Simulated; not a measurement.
# Is this TiRu3O8 structure a true minimum?

The cell was found from a structure generator's guess, not taken from experiment.

These are results of an electronic-structure code, DFT PBE, scalar-relativistic, plane waves, PAW, not measurements. Settings: cutoff 420 eV, Γ-centred mesh 8×8×6 on the computed 12-atom cell, Gaussian smearing of 0.10 eV; no spin polarisation.

The cell below (12 atoms, space group Cmmm (No. 65)) is relaxed within its symmetry.

```cif
data_structure
_symmetry_space_group_name_H-M 'P 1'
_symmetry_Int_Tables_number 1
_cell_length_a 4.6281
_cell_length_b 4.6281
_cell_length_c 6.0004
_cell_angle_alpha 90.000
_cell_angle_beta 90.000
_cell_angle_gamma 90.284
_cell_volume 128.52
loop_
_atom_site_label
_atom_site_type_symbol
_atom_site_fract_x
_atom_site_fract_y
_atom_site_fract_z
_atom_site_occupancy
Ti1 Ti 0.50000 0.50000 0.00000 1
Ru1 Ru 0.00000 0.00000 0.74219 1
Ru2 Ru 0.00000 0.00000 0.25781 1
Ru3 Ru 0.50000 0.50000 0.50000 1
O1 O 0.69927 0.30073 0.75445 1
O2 O 0.69927 0.30073 0.24555 1
O3 O 0.18906 0.18906 0.00000 1
O4 O 0.20666 0.20666 0.50000 1
O5 O 0.30073 0.69927 0.75445 1
O6 O 0.30073 0.69927 0.24555 1
O7 O 0.81094 0.81094 0.00000 1
O8 O 0.79334 0.79334 0.50000 1
```

For the test it was strained at random (σ = 1.5 % a component), the atoms were moved at random (σ = 0.10 Å), and all was relaxed again on a coarse 6×6×4 mesh (in the run’s order of axes) with 0.20 eV smearing, with no symmetry imposed.

Problem. Is the structure stable against such a distortion?

Solution. It returns, within 1 meV/atom of the unmoved cell on that mesh and with the same symmetry when read at 0.1 Å. No instability shows in this cell; modes of other wave vectors, which need another repeat, aren't tested.

Wall-clock times with 12 atoms in the input, where recorded: PBE single point, 4 s; PBE cell relaxation (2 runs), 67 s to 3.2 min each. They ran on 4 threads of Arm Neoverse V2. Launch command: `dft run input.yaml --threads 4 --pin off --max-ram 8192MiB --backend cpu --events-out ev --progress --plain --runs-dir out`. The times give a sense of scale, and aren't a controlled comparison. The hosts were shared, so the times are rough. The program was a development build.
